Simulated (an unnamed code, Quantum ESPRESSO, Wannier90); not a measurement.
# Ballistic channels from Wannier functions: straight chain of alternating In and Sb, spacing 2.83 Å, part 2 of 5

Aim: a Wannier model and the conductance steps that follow from it, for this wire: straight chain of alternating In and Sb, spacing 2.83 Å.

Quantum ESPRESSO 7.5 and Wannier90 3.1.0; plane-wave DFT, PBEsol, GBRV ultrasoft pseudopotentials; cross-check by the unnamed code with PAW datasets.

So far. Step 2 (Ground state): The run needed 12 iterations to bring the estimated error under 1e-07 Ry.

## (4) Neighbour list from wannier90 -pp

Level of this step: maximally localised Wannier functions and ballistic conductance; plane-wave DFT, PBEsol, GBRV ultrasoft pseudopotentials (Wannier90).

The .win file sets projections and windows: states in the frozen window are kept exactly, the outer window gives room to disentangle.

File wan.win:

```
num_wann = 8
num_bands = 28
num_iter = 200
num_print_cycles = 20
conv_tol = 1e-8
conv_window = 5
guiding_centres = true
dis_num_iter = 1500
dis_conv_tol = 1e-8
dis_win_min = -13.4953
dis_win_max = 6.5047
dis_froz_max = -0.9953
search_shells = 120
fermi_energy = -2.4953

transport = true
transport_mode = bulk
one_dim_axis = z
dist_cutoff = 16.85
dist_cutoff_mode = one_dim
tran_win_min = -4.0
tran_win_max = 2.0
tran_energy_step = 0.02

bands_plot = true
bands_num_points = 96
begin kpoint_path
G 0.0 0.0 0.0 Z 0.0 0.0 0.5
end kpoint_path

begin projections
In:s;p
Sb:s;p
end projections

begin unit_cell_cart
ang
  8.0000000000 0.0000000000 0.0000000000
  0.0000000000 8.0000000000 0.0000000000
  0.0000000000 0.0000000000 5.6514000000
end unit_cell_cart

begin atoms_frac
  In 0.0000000000 0.0000000000 0.0000000000
  Sb 0.0000000000 0.0000000000 0.5000000000
end atoms_frac

mp_grid = 1 1 6
begin kpoints
  0.0 0.0 0.0000000000
  0.0 0.0 0.1666666667
  0.0 0.0 0.3333333333
  0.0 0.0 0.5000000000
  0.0 0.0 0.6666666667
  0.0 0.0 0.8333333333
end kpoints
```

On the command line:

```console
$ OMP_NUM_THREADS=1 wannier90.x -pp wan > wan.pp.log
```

The program printed:

```text
+---------------------------------------------------+
             |                                                   |
             |                   WANNIER90                       |
             |                                                   |
             +---------------------------------------------------+
             |                                                   |
             |        Welcome to the Maximally-Localized         |
             |        Generalized Wannier Functions code         |
             |                             |
             |                                                   |
             |                                                   |
             |  Wannier90 Developer Group:                       |
             |    Giovanni Pizzi    (EPFL)                       |
             |    Valerio Vitale    (Cambridge)                  |
             |    David Vanderbilt  (Rutgers University)         |
             |    Nicola Marzari    (EPFL)                       |
             |    Ivo Souza         (Universidad del Pais Vasco) |
             |    Arash A. Mostofi  (Imperial College London)    |
             |    Jonathan R. Yates (University of Oxford)       |
             |                                                   |
             |  For the full list of Wannier90 3.x authors,      |
             |  please check the code documentation and the      |
             |  README on the GitHub page of the code            |
             |                                                   |
             |                                                   |
             |  Please cite                                      |
             |                                                   |
             |  [ref] "Wannier90 as a community code:            |
             |        new features and applications",            |
             |        G. Pizzi et al., J. Phys. Cond. Matt. 32,  |
             |        165902 (2020).                             |
             |            |
             |                                                   |
             |  in any publications arising from the use of      |
             |  this code. For the method please cite            |
             |                                                   |
             |  [ref] "Maximally Localized Generalised Wannier   |
             |         Functions for Composite Energy Bands"     |
             |         N. Marzari and D. Vanderbilt              |
             |         Phys. Rev. B 56 12847 (1997)              |
             |                                                   |
             |  [ref] "Maximally Localized Wannier Functions     |
             |         for Entangled Energy Bands"               |
             |         I. Souza, N. Marzari and D. Vanderbilt    |
             |         Phys. Rev. B 65 035109 (2001)             |
             |                                                   |
             |                                                   |
             | Copyright (c) 1996-2020                           |
             |        The Wannier90 Developer Group and          |
             |        individual contributors                    |
             |                                                   |
             |      Release: 3.1.0        5th March    2020      |
             |                                                   |
             | This program is free software; you can            |
             | redistribute it and/or modify it under the terms  |
             | of the GNU General Public License as published by |
             | the Free Software Foundation; either version 2 of |
             | the License, or (at your option) any later version|
             |                                                   |
             | This program is distributed in the hope that it   |
             | will be useful, but WITHOUT ANY WARRANTY; without |
             | even the implied warranty of MERCHANTABILITY or   |
             | FITNESS FOR A PARTICULAR PURPOSE. See the GNU     |
             | General Public License for more details.          |
             |                                                   |
             | You should have received a copy of the GNU General|
             | Public License along with this program; if not,   |
             | write to the Free Software Foundation, Inc.,      |
             | 675 Mass Ave, Cambridge, MA 02139, USA.           |
             |                                                   |
             +---------------------------------------------------+
[date or host left out]
             +---------------------------------------------------+

 ******************************************************************************
 * -> Using CODATA 2006 constant values                                       *
 *    (                      *
 * -> Using Bohr value from CODATA                                            *
 ******************************************************************************

 Running in serial (with parallel executable)

                                    ------
                                    SYSTEM
                                    ------

                              Lattice Vectors (Ang)
                    a_1     8.000000   0.000000   0.000000
                    a_2     0.000000   8.000000   0.000000
                    a_3     0.000000   0.000000   5.651400

                   Unit Cell Volume:     361.68960  (Ang^3)

                        Reciprocal-Space Vectors (Ang^-1)
                    b_1     0.785398   0.000000   0.000000
                    b_2     0.000000   0.785398   0.000000
                    b_3     0.000000   0.000000   1.111793

 *----------------------------------------------------------------------------*
 |   Site       Fractional Coordinate          Cartesian Coordinate (Ang)     |
 +----------------------------------------------------------------------------+
 | In   1   0.00000   0.00000   0.00000   |    0.00000   0.00000   0.00000    |
 | Sb   1   0.00000   0.00000   0.50000   |    0.00000   0.00000   2.82570    |
 *----------------------------------------------------------------------------*
                                ------------
                                K-POINT GRID
                                ------------

             Grid size =  1 x  1 x  6      Total points =    6

 *---------------------------------- MAIN ------------------------------------*
 |  Number of Wannier Functions               :                 8             |
[...]
|  Write on-site energies <0n|H|0n> to file  :                 F             |
 |  Use guiding centre to control phases      :                 T             |
 |  Use phases for initial projections        :                 F             |
 |  Iterations before starting guiding centres:                 0             |
 |  Iterations between using guiding centres  :                 1             |
 *----------------------------------------------------------------------------*
 *------------------------------- DISENTANGLE --------------------------------*
 |  Using band disentanglement                :                 T             |
 |  Total number of iterations                :              1500             |
 |  Mixing ratio                              :             0.500             |
 |  Convergence tolerence                     :         1.000E-08             |
 |  Convergence window                        :                 3             |
 *----------------------------------------------------------------------------*
 *-------------------------------- PLOTTING ----------------------------------*
 |  Plotting interpolated bandstructure       :                 T             |
 |   Number of K-path sections                :                 1             |
 |   Divisions along first K-path section     :                96             |
 |   Output format                            :           gnuplot             |
 |   Output mode                              :               s-k             |
 *----------------------------------------------------------------------------*
 |   K-space path sections:                                                   |
 |    From: G       0.000  0.000  0.000     To: Z       0.000  0.000  0.500   |
 *----------------------------------------------------------------------------*
 *------------------------------- TRANSPORT ----------------------------------*
 |  Transport mode                            :              bulk             |
 |   Hamiltonian from external files          :                 F             |
 |   System extended in                       :                 z             |
 |   Centre of the unit cell to which WF are translated (fract. coords):      |
 |                                       0.000000,    0.000000,    0.000000   |
 |  Fermi energy (eV)                         :            -2.495             |
 *----------------------------------------------------------------------------*

 *---------------------------------- K-MESH ----------------------------------*
 +----------------------------------------------------------------------------+
 |                    Distance to Nearest-Neighbour Shells                    |
 |                    ------------------------------------                    |
 |          Shell             Distance (Ang^-1)          Multiplicity         |
 |          -----             -----------------          ------------         |
 |             1                   0.185299                      2            |
 |             2                   0.370598                      2            |
 |             3                   0.555896                      2            |
 |             4                   0.741195                      2            |
 |             5                   0.785398                      4            |
 |             6                   0.806961                      8            |
 |             7                   0.868443                      8            |
 |             8                   0.926494                      2            |
 |             9                   0.962222                      8            |
 |            10                   1.079917                      8            |
 |            11                   1.110721                      4            |
 |            12                   1.111793                      2            |
 |            13                   1.126071                      8            |
 |            14                   1.170916                      8            |
 |            15                   1.214595                      8            |
 |            16                   1.242063                      8            |
[...]
|           113                   2.993196                      8            |
 |           114                   2.997535                      8            |
 |           115                   3.014866                      8            |
 |           116                   3.032686                      8            |
 |           117                   3.042226                     16            |
 |           118                   3.067046                      8            |
 |           119                   3.098720                     16            |
 |           120                   3.114723                     16            |
 +----------------------------------------------------------------------------+
 | The b-vectors are chosen automatically                                     |
 | The following shells are used:   1,  5                                     |
 +----------------------------------------------------------------------------+
 |                        Shell   # Nearest-Neighbours                        |
 |                        -----   --------------------                        |
 |                          1               2                                 |
 |                          5               4                                 |
 +----------------------------------------------------------------------------+
 | Completeness relation is fully satisfied [Eq. (B1), PRB 56, 12847 (1997)]  |
 +----------------------------------------------------------------------------+
 |                  b_k Vectors (Ang^-1) and Weights (Ang^2)                  |
 |                  ----------------------------------------                  |
 |            No.         b_k(x)      b_k(y)      b_k(z)        w_b           |
 |            ---        --------------------------------     --------        |
 |             1         0.000000    0.000000    0.185299    14.562129        |
 |             2         0.000000    0.000000   -0.185299    14.562129        |
 |             3         0.785398    0.000000    0.000000     0.810569        |
 |             4         0.000000    0.785398    0.000000     0.810569        |
 |             5         0.000000   -0.785398    0.000000     0.810569        |
 |             6        -0.785398    0.000000    0.000000     0.810569        |
 +----------------------------------------------------------------------------+
 |                           b_k Directions (Ang^-1)                          |
 |                           -----------------------                          |
 |            No.           x           y           z                         |
 |            ---        --------------------------------                     |
 |             1         0.000000    0.000000    0.185299                     |
 |             2         0.785398    0.000000    0.000000                     |
 |             3         0.000000    0.785398    0.000000                     |
 +----------------------------------------------------------------------------+

 *============================================================================*

 Starting a new Wannier90 calculation ...

 Exiting... wan.nnkp written.
```

## (5) Overlaps and projections

pw2wannier90.x computes the overlaps between neighbouring k-points and the projections.

File wan.p2w.in:

```
&inputpp
  prefix = 'nscf'
  outdir = './out'
  seedname = 'wan'
  write_mmn = .true.
  write_amn = .true.
  write_unk = .false.
/
```

On the command line:

```console
$ OMP_NUM_THREADS=1 mpirun -n 2 pw2wannier90.x -in wan.p2w.in > wan.p2w.out
```

The program printed:

```text
[banner, memory and clock lines left out]
Program PW2WANNIER v.7.5 starts

          URL

     Reading nscf_save data

     ./out/nscf.save/

     IMPORTANT: XC functional enforced from input :
     Exchange-correlation= PBESOL
                           (   1   4  10   8   0   0   0)
     Any further DFT definition will be discarded
     Please, verify this is what you really want

     negative rho (up, down):  1.617E-03 0.000E+00
     Reading collected, re-writing distributed wavefunctions

      Spin CASE ( default = unpolarized )

  Wannier mode is: standalone

  -----------------
  *** Reading nnkp
  -----------------

  Checking info from wannier.nnkp file

  - Real lattice is ok
  - Reciprocal lattice is ok
  - K-points are ok
  - Number of wannier functions is ok (  8)
  - All guiding functions are given

  Projections:
    0.000000    0.000000    0.000000  0  1  1    1.000000
    0.000000    0.000000    0.000000  1  1  1    1.000000
    0.000000    0.000000    0.000000  1  2  1    1.000000
    0.000000    0.000000    0.000000  1  3  1    1.000000
    0.000000    0.000000    0.353213  0  1  1    1.000000
    0.000000    0.000000    0.353213  1  1  1    1.000000
    0.000000    0.000000    0.353213  1  2  1    1.000000
    0.000000    0.000000    0.353213  1  3  1    1.000000

  Reading data about k-point neighbours

  All neighbours are found

  Opening pp-files

  *** Compute  A projections

  Number of local k points =        6
       1       2       3       4       5       6
  AMN calculated

  ---------------
  *** Compute  M
  ---------------

  Number of local k points =        6
       1       2       3       4       5       6
  MMN calculated

  *** Orbital terms are not computed

  *** SHC terms are not computed

  ----------------
  *** Write bands
  ----------------

  *** Plot info is not printed

  *** Parity info is not printed

  ------------
  *** Stop pp
  ------------

     Internal routines:
```

(Part 2 of 5 ends here.)

[Logs are printed without paths, hosts, clocks, repeated set-up lines and the standing remarks that a program may print on its own settings, such as how far it seeks lower states.]

[Hosts, paths, dates, database ids (printed as entryN), source tags and the programs' standing remarks are cut or masked in the printed files.]

[Maps of the electrostatic potential energy from the unnamed code leave out the sawtooth potential of an applied field or a dipole correction, so their vacuum need not be flat; planar profiles and work functions include it.]
